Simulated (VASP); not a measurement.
Write the native input for VASP 6.6.1 that does the following.

| Property | Result |
| --- | --- |
| Task | single point |
| Functional | optB86b-vdW |
| Potentials or basis | VASP PAW PBE potentials, release 64 (S, H) |
| Cutoff | 400 eV |
| k mesh | 1 × 1 × 1 |
| Occupations | gaussian, width 0.01 eV |
| Spin | no spin polarisation |
| Further INCAR settings | ALGO = Normal; EDIFF = 1e-06; NBANDS = 11; ISYM = 0 |

The structure of SH2 lies in POSCAR:

```
H2S                                     
1.0
   12.3255669104      0.0000000000      0.0000000000
    0.0000000000     12.8255669104      0.0000000000
    0.0000000000      0.0000000000     13.3255669104
  S               H             
     1     2
Selective dynamics
Direct
     0.5240426748000004    0.5082814983000006    0.4599902109999974   F   F   F
     0.5102518241523043    0.4295442893792950    0.5260118629908058   T   T   T
     0.4639902196553888    0.5735585309224360    0.5168398112876869   T   T   T
```

The input as run:

INCAR

```
SYSTEM = H2S
PREC = Accurate
ENCUT = 400
EDIFF = 1E-6
ISMEAR = 0
SIGMA = 0.01
LREAL = .FALSE.
LASPH = .TRUE.
NELM = 100
ALGO = Normal
ISIF = 2
LWAVE = .FALSE.
LCHARG = .FALSE.
GGA = MK
LUSE_VDW = .TRUE.
AGGAC = 0.0
PARAM1 = 0.1234
PARAM2 = 1.0
NBANDS = 11
ISYM = 0
```

KPOINTS

```
regular mesh
0
G
  1 1 1
  0 0 0
```

Potentials or basis: VASP PAW PBE potentials, release 64 (S, H).

Command:

```console
$ cat potpaw_PBE.64/S/POTCAR potpaw_PBE.64/H/POTCAR > POTCAR
$ mpirun -np 4 vasp_gam > vasp.out
```

Results of the run:

* Largest force: 0.019 eV/Å
* Gap between the frontier levels: 5.16 eV

Caveat: the PAW data sets were made with another functional, which shifts forces and pressure a little.

Wall time 11 min on 4 MPI ranks on Intel(R) Xeon(R) Platinum 8375C CPU @ 2.90GHz (Ice Lake), with other jobs on the host, peak memory 1.1 GiB a rank.
